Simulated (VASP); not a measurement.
# Ag (a cell with a defect) in VASP: a series of runs, part 2 of 2

VASP 6.6.1. Earlier steps stand in the parts before.

## Step 3: Relaxation of the atoms, PBEsol

This run uses another cell than the first one, of 17.16 Å³/atom, 0.932 times its volume.

The input, INCAR:

```
SYSTEM = Ag
PREC     = Accurate       ! precision mode
ENCUT    = 320            ! plane-wave cutoff, eV
EDIFF    = 1E-6           ! SCF threshold, eV
ISMEAR   = -1             ! smearing method
SIGMA    = 0.05           ! smearing width, eV
LREAL    = .FALSE.        ! projectors in reciprocal space
LASPH    = .TRUE.         ! aspherical terms in the spheres
NELM     = 60             ! most SCF steps
ALGO     = Normal         ! electronic algorithm
ISIF     = 2              ! what is computed and relaxed
LWAVE    = .FALSE.        ! write WAVECAR
LCHARG   = .FALSE.        ! write CHGCAR
GGA      = PS             ! functional
IBRION   = 2              ! ionic algorithm
NSW      = 60             ! ionic steps
EDIFFG   = -0.005         ! ionic threshold
```

The input, KPOINTS:

```
regular mesh
0
G
  5 5 5
  0 0 0
```

The input, POSCAR:

```
Ag
1.0
    8.1020000000      0.0000000000      0.0000000000
    0.0000000000      8.1020000000      0.0000000000
    0.0000000000      0.0000000000      8.1020000000
Ag
31
Direct
    0.0000000000      0.0000000000      0.5000000000
    0.0000000000      0.5000000000      0.0000000000
    0.0000000000      0.5000000000      0.5000000000
    0.5000000000      0.0000000000      0.0000000000
    0.5000000000      0.0000000000      0.5000000000
    0.5000000000      0.5000000000      0.0000000000
    0.5000000000      0.5000000000      0.5000000000
    0.0000000000      0.2500000000      0.2500000000
    0.0000000000      0.2500000000      0.7500000000
    0.0000000000      0.7500000000      0.2500000000
    0.0000000000      0.7500000000      0.7500000000
    0.5000000000      0.2500000000      0.2500000000
    0.5000000000      0.2500000000      0.7500000000
    0.5000000000      0.7500000000      0.2500000000
    0.5000000000      0.7500000000      0.7500000000
    0.2500000000      0.0000000000      0.2500000000
    0.2500000000      0.0000000000      0.7500000000
    0.2500000000      0.5000000000      0.2500000000
    0.2500000000      0.5000000000      0.7500000000
    0.7500000000      0.0000000000      0.2500000000
    0.7500000000      0.0000000000      0.7500000000
    0.7500000000      0.5000000000      0.2500000000
    0.7500000000      0.5000000000      0.7500000000
    0.2500000000      0.2500000000      0.0000000000
    0.2500000000      0.2500000000      0.5000000000
    0.2500000000      0.7500000000      0.0000000000
    0.2500000000      0.7500000000      0.5000000000
    0.7500000000      0.2500000000      0.0000000000
    0.7500000000      0.2500000000      0.5000000000
    0.7500000000      0.7500000000      0.0000000000
    0.7500000000      0.7500000000      0.5000000000
```

Potentials or basis: VASP PAW PBE potentials, release 64 (Ag).

On the command line:

```
> cat potpaw_PBE.64/Ag/POTCAR > POTCAR
> mpirun -np 1 vasp_std > vasp.out
```

OUTCAR:

```text
SYSTEM = Ag
   PREC = Accurate
   ENCUT = 320
   EDIFF = 1E-6
   ISMEAR = -1
   LREAL = .FALSE.
   LASPH = .TRUE.
   NELM = 60
   ISIF = 2
   GGA = PS
   IBRION = 2
   NSW = 60
   EDIFFG = -0.005

 ion  position               nearest neighbor table
   1  0.000  0.000  0.500-   8 2.86   9 2.86  10 2.86  11 2.86  16 2.86  17 2.86  20 2.86  21 2.86
                            25 2.86  27 2.86  29 2.86  31 2.86
   2  0.000  0.500  0.000-   8 2.86   9 2.86  10 2.86  11 2.86  18 2.86  19 2.86  22 2.86  23 2.86
                            24 2.86  26 2.86  28 2.86  30 2.86
   3  0.000  0.500  0.500-   8 2.86   9 2.86  10 2.86  11 2.86  18 2.86  19 2.86  22 2.86  23 2.86
                            25 2.86  27 2.86  29 2.86  31 2.86
   4  0.500  0.000  0.000-  12 2.86  13 2.86  14 2.86  15 2.86  16 2.86  17 2.86  20 2.86  21 2.86
                            24 2.86  26 2.86  28 2.86  30 2.86
   5  0.500  0.000  0.500-  12 2.86  13 2.86  14 2.86  15 2.86  16 2.86  17 2.86  20 2.86  21 2.86
                            25 2.86  27 2.86  29 2.86  31 2.86
[... 616 lines left out ...]

 E-fermi :   8.1592     XC(G=0): -12.3449

 val. band max:        8.1477759651   @ k =   0.4000   0.2000   0.0000
 cond. band min:       8.2126106750   @ k =   0.4000   0.4000   0.0000
 fundamental gap:      0.0648347099
 Fermi energy:         8.1592184043

 k-point     1 :       0.0000    0.0000    0.0000
  band No.  band energies     occupation
      1       0.2875      2.00000
      2       1.6099      2.00000
      3       1.6811      2.00000
      4       1.6811      2.00000
      5       1.6811      2.00000
      6       1.6924      2.00000
[... 1839 lines left out ...]
    181      10.0840      0.00000
    182      10.2546      0.00000
 [bands above 182 left out]

------------------------ aborting loop because EDIFF is reached ----------------------------------------

  FORCE on cell =-STRESS in cart. coord.  units (eV):
  Direction    XX          YY          ZZ          XY          YZ          ZX
  --------------------------------------------------------------------------------------
  -------------------------------------------------------------------------------------
  Total       -5.6434166     -5.6434166     -5.6434166     -0.0000000     -0.0000000     -0.0000000
  in kB      -17.0010590    -17.0010590    -17.0010590     -0.0000000     -0.0000000     -0.0000000
  external PRESSURE =     -17.0010590 kB  Pullay stress =       0.0000000 kB
[... 46 lines left out ...]
  FREE ENERGIE OF THE ION-ELECTRON SYSTEM (eV)
  ---------------------------------------------------
  free  energy   TOTEN  =      -101.8212233276 eV

  energy  without entropy=     -101.7561770649  energy(sigma->0) =     -101.78870020

 reached required accuracy - stopping structural energy minimisation
```

Wall time 30 min (1 thread of Intel Xeon 6975P-C (Granite Rapids), shared host); peak memory 0.55 GiB.

Results:

* Free energy: -101.8212 eV
* Energy gained by relaxing: 1.3 meV/atom
* Ionic steps: 6
* Pressure after relaxing: -1.7 GPa
* Band gap on the k mesh: none (metal or under the smearing width)

Step by step:
```tsv
step	energy change (eV)	largest force (eV/Å)	pressure (GPa)
1	0.0000	0.1936	-1.48
2	-0.0188	0.1404	-1.55
3	-0.0398	0.0410	-1.70
4	-0.0398	0.0404	-1.69
5	-0.0409	0.0171	-1.70
6	-0.0411	0.0006	-1.70
```

Final structure:
```
CELL_PARAMETERS angstrom
8.10200 0.00000 0.00000
0.00000 8.10200 0.00000
0.00000 0.00000 8.10200
ATOMIC_POSITIONS crystal
Ag 0.00000 0.00000 0.50000
Ag 0.00000 0.50000 0.00000
Ag 0.00000 0.50000 0.50000
Ag 0.50000 0.00000 0.00000
Ag 0.50000 0.00000 0.50000
Ag 0.50000 0.50000 0.00000
Ag 0.50000 0.50000 0.50000
Ag 0.00000 0.24699 0.24699
Ag 0.00000 0.24699 0.75301
Ag 0.00000 0.75301 0.24699
Ag 0.00000 0.75301 0.75301
Ag 0.50000 0.24938 0.24938
Ag 0.50000 0.24938 0.75062
Ag 0.50000 0.75062 0.24938
Ag 0.50000 0.75062 0.75062
Ag 0.24699 0.00000 0.24699
Ag 0.24699 0.00000 0.75301
Ag 0.24938 0.50000 0.24938
Ag 0.24938 0.50000 0.75062
Ag 0.75301 0.00000 0.24699
Ag 0.75301 0.00000 0.75301
Ag 0.75062 0.50000 0.24938
Ag 0.75062 0.50000 0.75062
Ag 0.24699 0.24699 0.00000
Ag 0.24938 0.24938 0.50000
Ag 0.24699 0.75301 0.00000
Ag 0.24938 0.75062 0.50000
Ag 0.75301 0.24699 0.00000
Ag 0.75062 0.24938 0.50000
Ag 0.75301 0.75301 0.00000
Ag 0.75062 0.75062 0.50000
```

Caveat: the PAW data sets were made with another functional, which shifts forces and pressure a little.

## Step 4: Relaxation of the atoms, LDA

This run uses another cell than the first one, of 16.57 Å³/atom, 0.900 times its volume.

The input, INCAR:

```
SYSTEM = Ag
  ALGO = Normal
  EDIFF = 1E-7
  EDIFFG = -0.005
  ENCUT = 320
  IBRION = 2
  ISIF = 2
  ISMEAR = -1
  LASPH = .True.
  LCHARG = .False.
  LREAL = .False.
  LWAVE = .False.
  NELM = 80
  NSW = 40
  PREC = Accurate
  SIGMA = 0.05
```

The input, KPOINTS:

```
k-points
0
Gamma
  5 5 5
  0 0 0
```

POSCAR: that of step 3 with these lines changed.

```diff
@@ -2,5 +2,5 @@
 1.0
-    8.1020000000      0.0000000000      0.0000000000
-    0.0000000000      8.1020000000      0.0000000000
-    0.0000000000      0.0000000000      8.1020000000
+    8.0080000000      0.0000000000      0.0000000000
+    0.0000000000      8.0080000000      0.0000000000
+    0.0000000000      0.0000000000      8.0080000000
 Ag
```

Potentials or basis: VASP PAW LDA potentials, release 64 (Ag).

On the command line:

```
> cat potpaw_LDA.64/Ag/POTCAR > POTCAR
> mpirun -np 1 vasp_std > vasp.out
```

It took 37 min on 1 thread of Intel Xeon Platinum 8559C (Emerald Rapids), shared host; peak memory 0.47 GiB.

The run converged. Its results:

- Free energy: -116.4206 eV
- Energy gained by relaxing: 1.5 meV/atom
- Ionic steps: 6
- Pressure after relaxing: -2.2 GPa
- Band gap on the k mesh: none (metal or under the smearing width)

The path:
| step | energy change (eV) | largest force (eV/Å) | pressure (GPa) |
| --- | --- | --- | --- |
| 1 | 0.0000 | 0.2196 | -1.89 |
| 2 | -0.0239 | 0.1530 | -1.99 |
| 3 | -0.0465 | 0.0455 | -2.15 |
| 4 | -0.0465 | 0.0449 | -2.15 |
| 5 | -0.0477 | 0.0172 | -2.15 |
| 6 | -0.0479 | 0.0008 | -2.16 |

Final structure:
```cif
data_structure
_symmetry_space_group_name_H-M 'P 1'
_symmetry_Int_Tables_number 1
_cell_length_a 8.0080
_cell_length_b 8.0080
_cell_length_c 8.0080
_cell_angle_alpha 90.000
_cell_angle_beta 90.000
_cell_angle_gamma 90.000
_cell_volume 513.54
loop_
_atom_site_label
_atom_site_type_symbol
_atom_site_fract_x
_atom_site_fract_y
_atom_site_fract_z
_atom_site_occupancy
Ag1 Ag 0.00000 0.00000 0.50000 1
Ag2 Ag 0.00000 0.50000 0.00000 1
Ag3 Ag 0.00000 0.50000 0.50000 1
Ag4 Ag 0.50000 0.00000 0.00000 1
Ag5 Ag 0.50000 0.00000 0.50000 1
Ag6 Ag 0.50000 0.50000 0.00000 1
Ag7 Ag 0.50000 0.50000 0.50000 1
Ag8 Ag 0.00000 0.24687 0.24687 1
Ag9 Ag 0.00000 0.24687 0.75313 1
Ag10 Ag 0.00000 0.75313 0.24687 1
Ag11 Ag 0.00000 0.75313 0.75313 1
Ag12 Ag 0.50000 0.24935 0.24935 1
Ag13 Ag 0.50000 0.24935 0.75065 1
Ag14 Ag 0.50000 0.75065 0.24935 1
Ag15 Ag 0.50000 0.75065 0.75065 1
Ag16 Ag 0.24687 0.00000 0.24687 1
Ag17 Ag 0.24687 0.00000 0.75313 1
Ag18 Ag 0.24935 0.50000 0.24935 1
Ag19 Ag 0.24935 0.50000 0.75065 1
Ag20 Ag 0.75313 0.00000 0.24687 1
Ag21 Ag 0.75313 0.00000 0.75313 1
Ag22 Ag 0.75065 0.50000 0.24935 1
Ag23 Ag 0.75065 0.50000 0.75065 1
Ag24 Ag 0.24687 0.24687 0.00000 1
Ag25 Ag 0.24935 0.24935 0.50000 1
Ag26 Ag 0.24687 0.75313 0.00000 1
Ag27 Ag 0.24935 0.75065 0.50000 1
Ag28 Ag 0.75313 0.24687 0.00000 1
Ag29 Ag 0.75065 0.24935 0.50000 1
Ag30 Ag 0.75313 0.75313 0.00000 1
Ag31 Ag 0.75065 0.75065 0.50000 1
```

Levels at points of the mesh, in eV from the Fermi level:
```csv
k point,band 169,band 170,band 171,band 172,band 173,band 174
"(0.00, 0.00, 0.00)",-0.53,-0.53,-0.53,-0.44,-0.44,-0.44
```

## Step 5: Summary

```tsv
level	potentials or basis	gap on the mesh (eV)	pressure (GPa)
PBE	VASP PAW PBE potentials, release 64 (Ag)	none	-1.4
PBEsol	VASP PAW PBE potentials, release 64 (Ag)	none	-1.7
LDA	VASP PAW LDA potentials, release 64 (Ag)	none	-2.2
```

Alike in all rows: task relaxation of the atoms; no spin polarisation; cell atoms relaxed; k mesh 5 × 5 × 5; cutoff (eV) 320; smearing fermi-dirac 0.05 eV.

Caveats: the PAW data sets were made with another functional, which shifts forces and pressure a little (some runs).

Absolute energies hang on the potentials; compare differences alone.
